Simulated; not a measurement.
## ¹⁷O NMR of the central transition in WO3 at a changed volume

Cell: a refined structure from the COD, relaxed with PBE at fixed cell and then changed (volume scaled by 0.94, ions relaxed).

Space group P6/mmm (No. 191); a = 7.1490, c = 3.8194 Å, γ = 120.00°.

```
site  Wyckoff  site symmetry       x       y       z
   W       3f            mmm  0.5000  0.0000  0.0000
  O4       3g            mmm  0.5000  0.0000  0.5000
  O7       6l            mm2  0.2076  0.4151  0.0000
```

One atom of each set is listed.

Computed with an electronic-structure code: DFT, PBE, plane waves and PAW, scalar-relativistic, 420 eV cutoff, Γ-centred 5×5×8 k-points, Fermi–Dirac smearing 0.02 eV.

¹⁷O has I = 5/2 and Q = -25.58 mb (Pyykkö 2018); at 23.5 T its Larmor frequency is ν₀ = 135.7 MHz. Only the quadrupole interaction is simulated: positions count from each site's isotropic chemical shift, and J coupling is left out, as are shift anisotropy and dipolar coupling, which fast spinning averages.

(1) Simulate the second-order pattern (fast magic-angle spinning, Gaussian broadening 0.01 kHz) of site O4 (2 W at 1.91 Å, angle 180°).

## Answers

(1) The calculation gives C_Q = -2.16 MHz and η = 0.30, so ν_Q = 0.324 MHz and the centre of gravity lies at -1.57 ppm (-0.212 kHz).

```tsv
offset (kHz)	height
-0.5447	0
-0.5215	4
-0.4982	8
-0.4749	8
-0.4516	8
-0.4283	9
-0.4050	9
-0.3817	15
-0.3585	39
-0.3352	46
-0.3119	67
-0.2886	91
-0.2653	66
-0.2420	60
-0.2188	58
-0.1955	59
-0.1722	63
-0.1489	73
-0.1256	100
-0.1023	74
-0.0791	60
-0.0558	53
-0.0325	17
-0.0092	0
```

At O4 V_zz points along the line of its two bonds (within 1°).

Without spin–orbit coupling the gradients at and beside W can be off by some per cent, at some sites by more. At this changed cell the PBE pressure is 15 GPa.

The relaxation (4 steps) took 11 s of wall time (39 s of CPU time) and 0.66 GiB at its peak, on 4 threads of Arm Neoverse V2 (aarch64; 8 cores open to the job, memory cap 8.0 GiB, no GPU), a shared host with a load of 0.4 a core.
